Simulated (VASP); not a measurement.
# TiAl: relaxation of the cell

TiAl, P-6m2 (no. 187), 2 atoms in the cell. PBEsol; PAW potentials Ti_sv_GW, Al_GW (PBE set).

What the run is for: choice of potentials; Relaxation passes: 2.

## Input

INCAR.step1:
```
GGA = PS
ISMEAR = 1
SIGMA = 0.1
LWAVE = False
LCHARG = False
NSW = 60
PREC = Accurate
LASPH = True
LREAL = False
ALGO = Normal
EDIFF = 1E-7
NELM = 120
GGA_COMPAT = False
IBRION = 2
ISIF = 3
EDIFFG = -0.005
NELMIN = 4
ENCUT = 580
```

INCAR.step3, as INCAR.step1 but for:
```
- NSW = 60
- IBRION = 2
- ISIF = 3
- EDIFFG = -0.005
- NELMIN = 4
+ ISIF = 2
```

KPOINTS:
```
k-points
0
Gamma
  13 13 7
```

POSCAR.step1:
```
TiAl
1.0
    2.8672622327      0.0000000000      0.0000000000
   -1.4336311163      2.4831219328      0.0000000000
    0.0000000000      0.0000000000      4.6780830000
Ti Al
1 1
Direct
    0.0000000000      0.0000000000      0.0000000000
    0.3333333333      0.6666666667      0.5000000000
```

Commands (each step's output is kept before the next begins):
```
cat potpaw_PBE.64/Ti_sv_GW/POTCAR potpaw_PBE.64/Al_GW/POTCAR > POTCAR
cp INCAR.step1 INCAR
cp POSCAR.step1 POSCAR
mpirun -np 1 vasp_std > vasp.out
cp CONTCAR POSCAR
mpirun -np 1 vasp_std > vasp.out
cp CONTCAR POSCAR
cp INCAR.step3 INCAR
mpirun -np 1 vasp_std > vasp.out
```

## Result

- Volume (A^3): 32.278
- Pressure left (GPa): -0.04
- Ionic steps: 8
- SCF steps in all: 89

Ionic steps (each pass sets up its plane waves anew for its first cell):

| Pass | Step | Energy (eV) | Volume (A^3/atom) | Pressure (GPa) | SCF steps |
|---|---|---|---|---|---|
| 1 | 1 | -15.15861 | 16.6534 | -3.46 | 15 |
| 1 | 2 | -15.16504 | 15.8003 | 2.57 | 10 |
| 1 | 3 | -15.17041 | 16.1356 | 0.01 | 10 |
| 1 | 4 | -15.17040 | 16.1458 | -0.07 | 7 |
| 1 | 5 | -15.17041 | 16.1471 | -0.07 | 6 |
| 1 | 6 | -15.17041 | 16.1477 | -0.08 | 4 |
| 1 | 7 | -15.17041 | 16.1392 | -0.01 | 7 |
| 2 | 8 | -15.16650 | 16.1392 | -0.04 | 15 |

The volume after each pass is 16.1392, 16.1392 A^3/atom.

VASP 6.6.1 took 129 s on 1 core (Intel Xeon 6975P-C (Granite Rapids)), a shared host.
